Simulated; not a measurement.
Pressure against volume in Sr₃SnO

The cell was reached from a generator's guess, though it ends in a space group that the part of the Crystallography Open Database at hand lists for this formula.

The calculation used an electronic-structure code, DFT PBE, scalar-relativistic, plane waves, PAW. Plane waves to 420 eV, a 6×6×6 mesh through Γ for the 10-atom cell and 0.10 eV Gaussian smearing; no spin polarisation.

```yaml
crystal:
  lattice:
    - [5.17346, 0.00000, 0.00000]
    - [0.00000, 5.17346, 0.00000]
    - [0.00000, 0.00000, 5.17346]
  atoms:
    - { symbol: Sr, position: [0.00000, 0.50000, 0.00000] }
    - { symbol: Sr, position: [0.00000, 0.00000, 0.50000] }
    - { symbol: Sr, position: [0.50000, 0.00000, 0.00000] }
    - { symbol: Sn, position: [0.50000, 0.50000, 0.50000] }
    - { symbol: O, position: [0.00000, 0.00000, 0.00000] }
```

The cell was set to several volumes, with shape and atoms relaxed at each where symmetry leaves them free. Pressure is positive in compression, and energies count from the lowest row. No row has a gap on its mesh.

```csv
row,V (Å³/atom),P (GPa),ΔE (meV/atom)
1,24.370,7.43,68.7
2,25.201,?,?
3,26.032,3.12,15.3
4,26.862,1.43,3.6
5,27.693,0.00,0.0
6,28.524,-1.21,3.2
7,29.355,-2.25,12.3
8,30.463,-3.40,32.0
```

Question: Find B = −V·ΔP/ΔV from rows 4 and 6 and from rows 1 and 3, and from the two its slope B′ and its value B0 at zero pressure.

Answer: Rows 4 and 6 give −(26.862 + 28.524)/2 × (-1.21 − (1.43))/(28.524 − 26.862) = 44.0 GPa at a mean pressure of 0.11 GPa. Rows 1 and 3 give −(24.370 + 26.032)/2 × (3.12 − (7.43))/(26.032 − 24.370) = 65.4 GPa at a mean pressure of 5.28 GPa. So B′ = (65.4 − 44.0)/(5.28 − (0.11)) = 4.14 and B0 = 44.0 − 4.14 × (0.11) = 43.5 GPa. A third-order Birch–Murnaghan fit to all the energies gives B0 = 43.9 GPa and B′ = 4.4.

Question: Estimate the pressure and energy of row 2.

Answer: From row 5, V0 = 27.693 × (1 + (0.00)/43.5) = 27.693 Å³/atom. Murnaghan's form P = (B0/B′)·[(V0/V)^B′ − 1] gives (43.5/4.14) × [(27.693/25.201)^4.14 − 1] = 5.02 GPa; the computed pressure is 5.10 GPa, so the estimate is off by -0.08 GPa. The work of compression from row 3, with the mean of the two pressures, gives ΔE = 15.3 + (5.02 + 3.12)/2 × (26.032 − 25.201)/160.2 × 1000 = 36.4 meV/atom (1 eV/Å³ = 160.2 GPa); the computed value is 36.4 meV/atom.

The zero gap may come from the functional, which often closes small gaps, or the cell may be a true semimetal. All volumes keep the k mesh of the relaxed cell. A later test with randomly moved atoms came back to the same energy, though modes that don't fit the test's cell weren't probed.

Wall time of the runs with 10 atoms in the input, where recorded: PBE fixed-volume relaxation (7 runs), 46 to 63 s each; PBE cell relaxation (2 runs), 25 s to 2.5 min each. They ran on one thread of Intel Xeon 6975P-C (Granite Rapids). Launch command: `dft run input.yaml --threads 1 --pin off --max-ram 2560MiB --backend cpu --events-out ev --progress --plain --runs-dir out`. This isn't a like-for-like benchmark. The hosts were shared, so the times are rough. The program was a development build.
